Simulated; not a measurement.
Level of theory: DFT PBE, scalar-relativistic, plane waves, PAW. All cells share a 420 eV cutoff and Γ-centred k meshes spaced at most about 0.3 Å⁻¹ (about 0.25 or finer for metals, 2π included). Collinear spin in cells that started with moments and kept them past the coarse steps, no spin elsewhere.

All energies are static (0 K, no zero-point motion).

Two relaxed structures of TiW5C6:

1. (site moments Ti 0.3 μB)

```
Ti W C
1.0
     2.93326    0.00000    0.00000
    -1.46663    2.54027    0.00000
     0.00000    0.00000   16.99799
Ti W C
1 5 6
Direct
  0.00000 0.00000 0.00000
  0.00000 0.00000 0.83536
  0.00000 0.00000 0.16464
  0.00000 0.00000 0.33247
  0.00000 0.00000 0.50000
  0.00000 0.00000 0.66753
  0.66667 0.33333 0.91436
  0.66667 0.33333 0.08564
  0.66667 0.33333 0.25009
  0.66667 0.33333 0.41654
  0.66667 0.33333 0.58346
  0.66667 0.33333 0.74991
```

2. (no spin)

```
Ti W C
1.0
     3.08704    0.00000    0.00000
    -1.54352    2.67346    0.00000
     0.00000    0.00000   15.17194
Ti W C
1 5 6
Cartesian
  0.0000 0.0000 7.5860
  0.0000 1.7823 12.6577
  1.5435 0.8912 10.0853
  0.0000 1.7823 5.0866
  1.5435 0.8912 2.5143
  0.0000 0.0000 0.0000
  0.0000 0.0000 11.3836
  0.0000 1.7823 8.8425
  1.5435 0.8912 6.3295
  0.0000 0.0000 3.7883
  0.0000 1.7823 1.2587
  1.5435 0.8912 13.9132
```

Task: Which form is favoured at zero pressure, and by what margin per atom?

Result: Cell 1 is lower, by 209 meV/atom. Cell 1 has Ti and W ordered on tungsten carbide sites, space group P-6m2 (No. 187), 10.6 Å³/atom and no gap on its mesh; cell 2 has Ti and W ordered on rock salt sites, space group P-3m1 (No. 164), 10.4 Å³/atom and no gap. Counting C atoms around Ti and W (those within 1.25 times the shortest such distance or 1.15 times the sum of covalent radii), cell 1 and cell 2 both have Ti 6, W 6. Their magnetic states differ too, which can make part of the margin. Both come from invented guesses.

Spin–orbit coupling, which can matter for W, is left out. Another magnetic order may lie lower. Cells relaxed within their symmetry can be saddle points.

At this tungsten-rich composition the metal sublattice follows WC rather than TiC: the tungsten carbide arrangement wins by 209 meV/atom. Both cells give each metal six carbon neighbours, so the preference reflects the geometry of the coordination, trigonal prismatic against octahedral, rather than the number of bonds. The likely reason is band filling. In rock salt TiC the valence electrons just fill the bonding metal d-carbon p states, whereas the extra electrons brought by W would enter less favourable states there. The prismatic structure accommodates them better, with a pseudogap near the electron count of WC.

The small Ti moment is unexpected for a metallic carbide whose parent compounds are both nonmagnetic, and may reflect a delicate density of states at the Fermi level; it is probably too weak to account for much of the margin. Rock salt is slightly denser, so compression should narrow the gap, though only slowly. The ordering energy between these two cells doesn't show whether either resists separation into TiC and WC.

Timing: of two of the runs behind this (PBE cell relaxation; inputs of 12 atoms), the shorter took 3.1 min of wall time and the longer 14 min, on one thread of Arm Neoverse V2. Launch command: `dft run input.yaml --threads 1 --pin off --max-ram 2560MiB --backend cpu --events-out ev --progress --plain --runs-dir out`. The hosts were shared, so the times are rough. The program was a development build.
